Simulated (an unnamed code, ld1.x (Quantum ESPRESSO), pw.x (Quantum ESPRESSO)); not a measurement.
## V: does the PAW potential hold in the solid?

V (Z = 23), PAW, made with ld1.x (Quantum ESPRESSO) 7.5 (LDA (PW92), scalar-relativistic). Core [Ar], reference 3d3 4s0 4p0 (charge +2). Waves: 4s (bound, empty): rcut 1.80, rcutus 2.40 bohr; 4s channel at 2.65 Ry: rcut 1.80, rcutus 2.40 bohr; 4p (bound, empty): rcut 1.95, rcutus 2.60 bohr; 4p channel at 3.7 Ry: rcut 1.95, rcutus 2.60 bohr; 3d (bound): rcut 1.95, rcutus 2.76 bohr; 3d channel at 1.1 Ry: rcut 1.95, rcutus 2.76 bohr. Local part: all-electron potential smoothed inside 1.85 bohr (lloc = -2). Core correction: Bessel-smoothed model core inside 1.40 bohr. Augmentation charge: BESSEL, radius 1.95 bohr.

Atomic tests: cutoffs needed: 12 Ry and 15 Ry (the cutoffs (Ry, on a coarse ladder) from which the occupation-weighted sum of valence levels, in a spherical-Bessel basis at the reference potential, stays within 10 and 1 mRy of its value at 400 Ry); ghost test: no extra level below or beside the all-electron valence levels (s, p, d, f tested) (spherical-Bessel basis up to 400 Ry, 20 bohr box); configuration tests: test run stopped at test 1 of 9 (negative rho).

Crystal test: bcc V in pw.x 7.5, no spin, 16³ k-points, Fermi–Dirac smearing 0.01 Ry, cutoffs 40/320 Ry. The reference is all-electron LAPW (unnamed code) with the same functional, mesh and smearing; V0 and B0 come from Birch–Murnaghan fits to the pressures at five volumes. Errors are pseudo minus all-electron; Δ is the rms difference of the E(V) curves that follow from these fits, minima aligned, over ±6 % about the mean V0. Mesh and smearing are coarse, so the numbers serve the comparison and aren't converged zero-temperature values; the lattice is a test structure that the element need not adopt.

All-electron: a0 = 2.929 Å (V0 = 12.57 Å³/atom), B0 = 206.3 GPa.

How far does the potential miss the all-electron equation of state?

mean pressure error (GPa): -3.55; a0 (Å): 2.913; a0 error (%): -0.56; B0 error (%): +4.6; Δ (meV/atom): 9.6. The largest radius (2.76 bohr) exceeds half the bond length (2.39 bohr), so the spheres overlap, which is one possible source of error among others. This is a poor potential for the solid. Atomic configuration tests: test run stopped at test 1 of 9 (negative rho).

```
V (Å³/atom)  P all-electron (GPa)  P pseudo (GPa)
     11.850                 13.47            9.74
     12.162                  7.15            3.52
     12.474                  1.53           -2.05
     12.786                 -3.47           -6.90
     13.098                 -7.92          -11.29
```

At the middle volume, how do free energy and pressure move when the wave cutoff is lowered (ecutrho held at 320 Ry)?

```
cutoff (Ry)  shift of F (meV/atom)  shift of P (GPa)
         18                   +3.0             +0.04
         24                   +1.0             +0.01
         32                   +0.4             +0.05
```

The 8 pw.x runs together took about 97 s on one core of a shared server CPU.
